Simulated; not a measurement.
# In started on a Zn site next to a Zn vacancy in wurtzite ZnO, 95 atoms, charge 0

All numbers below come from DFT, PBEsol, PAW, plane waves.

Command:

```sh
dft run in.yaml --threads 8 --pin off --max-ram 118750MiB --runs-dir r --events-out ev --progress --plain --backend cuda --devices 0, --max-vram 170GiB
```

The input less its lattice and atoms (starting moments on atoms near the defect: 1 μB in all):

```yaml
crystal:
  symmetry: { detect: false }
kpoints:
  mp_grid: { grid: [1, 1, 1], shift: [0.25, 0.25, 0.25] }
hamiltonian:
  xc: pbesol
magnetization:
  spin_polarized: true
scf:
  occupations: { method: fermi_dirac, width: 0.01 }
relax:
  f_tol: 0.03
  max_steps: 80
  escape_saddle: false
  adjacent_minimum: "off"
output:
  forces: true
  eigenvalues: true
  populations: true
```

Start:

```xyz
95
Lattice="9.6898 0.0000 0.0000 0.0000 11.1888 0.0000 0.0000 0.0000 10.4290" Properties=species:S:1:pos:R:3 pbc="T T T"
Zn    1.5987    0.9039    2.6217
Zn    1.5988    0.9199    7.8393
Zn    0.0010    3.7156    2.5884
Zn    0.0205    3.7147    7.8082
Zn    4.7974    0.9050    2.5743
Zn    4.8383    0.9517    7.8135
Zn    3.2146    3.7180    7.8087
Zn    1.6364    6.5487    2.6132
Zn    1.6122    6.5175    7.8088
Zn    9.6673    9.3281    2.6152
Zn    9.6847    9.3193    7.8284
Zn    8.0869    0.9750    2.6073
Zn    8.0576    0.8927    7.7951
Zn    6.4629    3.7292    2.6095
Zn    6.4615    3.7508    7.8060
Zn    4.8541    6.4751    2.6308
Zn    4.8498    6.5360    7.7961
Zn    3.2404    9.3720    2.6109
Zn    3.2253    9.3124    7.8253
Zn    8.0777    6.4974    2.6189
Zn    8.0508    6.5002    7.7810
Zn    6.4024    9.3161    2.6193
Zn    6.4668    9.3283    7.8396
Zn    0.0111    1.8804    5.2272
Zn    9.6755    1.8982   10.4022
Zn    3.2522    1.8501    5.2056
Zn    3.1821    1.8900   10.4074
Zn    1.6082    4.6535    5.2095
Zn    1.6158    4.6976   10.4230
Zn    0.0051    7.4947    5.2084
Zn    9.6797    7.4768   10.3816
Zn    6.4740    1.8434    5.1656
Zn    6.4505    1.8451    0.0255
Zn    4.8415    4.6813    0.0044
Zn    3.2529    7.4733    5.2210
Zn    3.2217    7.4732    0.0077
Zn    1.6169   10.2736    5.2113
Zn    1.6153   10.2497   10.4257
Zn    8.0573    4.6315    5.2111
Zn    8.0748    4.6640   10.4209
Zn    6.4492    7.4557    5.2208
Zn    6.4833    7.4430   10.4181
Zn    4.8415   10.2532    5.2019
Zn    4.8027   10.2301   10.3789
Zn    8.0535   10.2883    5.2380
Zn    8.0991   10.2558   10.4169
O     0.0012    1.9007    1.9239
O     9.6333    1.8470    7.1697
O     3.2387    1.8615    1.9665
O     3.2093    1.8575    7.2185
O     1.6403    4.6676    1.9586
O     1.6202    4.6826    7.2055
O     9.6451    7.4104    1.9922
O     9.6744    7.4811    7.1953
O     6.4746    1.9078    1.9845
O     6.4416    1.8408    7.1727
O     4.8782    4.6648    1.9750
O     4.8685    4.6792    7.2079
O     3.2107    7.5102    1.9641
O     3.2039    7.4571    7.2017
O     1.5875   10.2694    1.9518
O     1.6042   10.2614    7.1972
O     8.1078    4.6437    1.9827
O     8.0762    4.6675    7.2103
O     6.4584    7.4354    1.9330
O     6.4430    7.4955    7.1999
O     4.8352   10.2626    1.9949
O     4.8451   10.2642    7.2212
O     8.0744   10.2675    1.9240
O     8.0823   10.2556    7.1935
O     1.6126    0.9261    4.5576
O     1.6002    0.9325    9.7787
O     0.0568    3.7409    4.5624
O     0.0125    3.7167    9.7933
O     4.8291    0.9594    4.6063
O     4.8452    0.9674    9.7873
O     3.2204    3.7788    4.5679
O     3.2016    3.7319    9.7814
O     1.6301    6.5066    4.5430
O     1.6445    6.5184    9.8174
O     9.6769    9.3252    4.5912
O     0.0139    9.3540    9.7674
O     8.0889    0.9317    4.5565
O     8.0971    0.9138    9.7861
O     6.4980    3.7426    4.5573
O     6.4757    3.7508    9.7763
O     4.8170    6.5152    4.5858
O     4.8094    6.5161    9.7757
O     3.2239    9.3744    4.5293
O     3.1916    9.3132    9.7578
O     8.0868    6.5500    4.5971
O     8.0700    6.5425    9.7914
O     6.4618    9.3081    4.5952
O     6.4385    9.3241    9.7886
In    4.8041    4.6677    5.1968
```

Steps:

```csv
step,energy less the first (eV),largest force component (eV/Å)
start,0.000,2.327
1,-1.134,0.811
2,-1.726,0.249
3,-1.753,0.135
4,-1.760,0.026
```

End:

```xyz
95
Lattice="9.6898 0.0000 0.0000 0.0000 11.1888 0.0000 0.0000 0.0000 10.4290" Properties=species:S:1:pos:R:3 pbc="T T T"
Zn    1.6284    0.9602    2.5858
Zn    1.6033    0.9285    7.8177
Zn    0.0643    3.7283    2.5863
Zn    9.6808    3.7274    7.8209
Zn    4.8243    0.9776    2.6015
Zn    4.8351    0.9300    7.8173
Zn    3.2039    3.7185    7.7770
Zn    1.6450    6.5124    2.5929
Zn    1.6069    6.5317    7.8187
Zn    9.6861    9.3237    2.6050
Zn    9.6851    9.3182    7.8312
Zn    8.0869    0.9298    2.6036
Zn    8.0749    0.9359    7.8252
Zn    6.5024    3.7033    2.5177
Zn    6.4454    3.7324    7.8506
Zn    4.8585    6.5920    2.5104
Zn    4.8375    6.5268    7.8482
Zn    3.2250    9.3700    2.5901
Zn    3.2262    9.3330    7.8283
Zn    8.0830    6.5181    2.5846
Zn    8.0743    6.5276    7.8303
Zn    6.4725    9.3575    2.6079
Zn    6.4521    9.3285    7.8289
Zn    9.6849    1.8629    5.2039
Zn    0.0039    1.8713   10.4272
Zn    3.1813    1.7997    5.1932
Zn    3.2300    1.8995    0.0134
Zn    1.5423    4.6689    5.1978
Zn    1.6441    4.6528    0.0111
Zn    9.6803    7.4478    5.2046
Zn    0.0138    7.4529    0.0138
Zn    6.4742    1.8047    5.2285
Zn    6.4563    1.8617   10.4131
Zn    4.8049    4.6409    0.1283
Zn    3.1865    7.5193    5.2209
Zn    3.2248    7.4716   10.4143
Zn    1.5879   10.2449    5.2145
Zn    1.6130   10.2793    0.0026
Zn    8.0963    4.6695    5.2259
Zn    8.0827    4.6576   10.4218
Zn    6.4901    7.5053    5.2282
Zn    6.4593    7.4585   10.4190
Zn    4.8387   10.2649    5.2085
Zn    4.8429   10.2799    0.0118
Zn    8.0838   10.2528    5.2272
Zn    8.0763   10.2549   10.4236
O     9.6820    1.8656    1.9729
O     9.6806    1.8663    7.1775
O     3.2263    1.6964    1.8986
O     3.2227    1.8421    7.1904
O     1.4934    4.7566    1.9020
O     1.5882    4.6779    7.1930
O     0.0076    7.4669    1.9864
O     9.6789    7.4601    7.1796
O     6.4748    1.8397    1.9613
O     6.4559    1.8732    7.1945
O     4.9900    4.7548    2.0439
O     4.8467    4.6725    7.1443
O     3.2260    7.5086    1.9648
O     3.2325    7.4631    7.1890
O     1.5914   10.2541    1.9727
O     1.6061   10.2468    7.1881
O     8.1167    4.6609    1.9658
O     8.0552    4.6640    7.1930
O     6.5084    7.5127    1.9633
O     6.4535    7.4572    7.1965
O     4.8609   10.2684    1.9840
O     4.8429   10.2524    7.1825
O     8.0866   10.2634    1.9673
O     8.0707   10.2560    7.1989
O     1.5695    0.8946    4.5642
O     1.6063    0.9411    9.7799
O     9.6510    3.7145    4.5631
O     0.0001    3.7294    9.7830
O     4.8441    0.9374    4.5826
O     4.8444    0.9403    9.7801
O     3.0706    3.6414    4.7025
O     3.2407    3.7422    9.7540
O     1.6165    6.5385    4.5786
O     1.6190    6.5353    9.7827
O     9.6731    9.3058    4.5804
O     0.0022    9.3192    9.8018
O     8.0788    0.9127    4.5773
O     8.0752    0.9320    9.7948
O     6.5346    3.6670    4.5386
O     6.4388    3.7423    9.8144
O     4.8396    6.6498    4.5376
O     4.8389    6.5117    9.8125
O     3.2193    9.3562    4.5700
O     3.2303    9.3411    9.7989
O     8.0561    6.5206    4.5728
O     8.0800    6.5304    9.8004
O     6.4615    9.3470    4.5839
O     6.4511    9.3303    9.7987
In    4.7705    4.6352    5.0011
```

The run converged.

Time: 8 s of wall time on one NVIDIA GB200 with 8 processor threads, on a host shared with other runs; peak host memory 2.2 GiB.

(1) How much energy did the relaxation gain, and which atom moved most?

The moment started at 1 μB and ended at 1.0 μB; no other spin state is shown. The one k point has no symmetry partners, which can distort the end along one axis.

## Answers

(1) 1.76 eV in 4 steps, from a start with small random displacements; atom 77 (O) moved 0.24 Å, the median atom 0.05 Å (drift of the whole cell removed).
